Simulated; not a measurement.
The calculation used DFT PBE, scalar-relativistic, plane waves, PAW. Settings: cutoff 420 eV, Γ-centred meshes spaced at most about 0.3 Å⁻¹, and about 0.25 Å⁻¹ or finer for metals (2π included), Gaussian smearing. No spin polarisation.

These are static total energies at zero pressure.

Two relaxed structures of LuBr₅:

A. Space group P6/mmm (No. 191), hexagonal, a = 5.577 Å, c = 7.389 Å. Around Lu lie 6 Br at 3.22 Å; Br on a site of symmetry -6m2 is surrounded by 3 Lu at 3.22 Å, 3 Br at 3.22 Å and 6 Br at 4.03 Å; Br on a site of symmetry mmm has 4 Br at 2.79 Å and 4 Br at 4.03 Å.

B. Space group P3m1 (No. 156), trigonal, a = 5.772 Å, c = 7.808 Å. Lu is surrounded by 1 Br at 2.50 Å and 9 Br at 3.47–3.51 Å; around Br on a site of symmetry 3m lie 6 Br at 3.45–3.61 Å and 3 Lu at 3.51 Å; Br on a site of symmetry m is surrounded by 4 Br at 2.87–2.90 Å, 1 Br at 3.45 Å and 2 Lu at 3.47 Å; around Br on a second site of symmetry 3m lie 1 Lu at 2.50 Å and 3 Br at 3.61 Å.

Question: Which form is favoured at zero pressure, and by what margin per atom?

Answer: B is lower, by 208 meV/atom. A has space group P6/mmm (No. 191), 33.2 Å³/atom and no gap on its mesh; B has space group P3m1 (No. 156), 37.5 Å³/atom and no gap. Counting Br atoms around Lu (those within 1.25 times the shortest such distance or 1.15 times the sum of covalent radii; a plus sign parts nearer from farther groups), A has Lu 6 and B has Lu 1+9. Both come from invented guesses. The lowest form computed isn't among them: it has space group P-62m (No. 189), 50.1 Å³/atom and lies 0.35 eV/atom below the best shown.

No dispersion correction is applied, so the spacing and binding between layers, chains or molecules are poorly described (P6/mmm, P3m1), and this can change margins and order among such cells. Cells relaxed within their symmetry can be saddle points. Some types were kept out of the candidates beforehand, so the set may lack a known form.
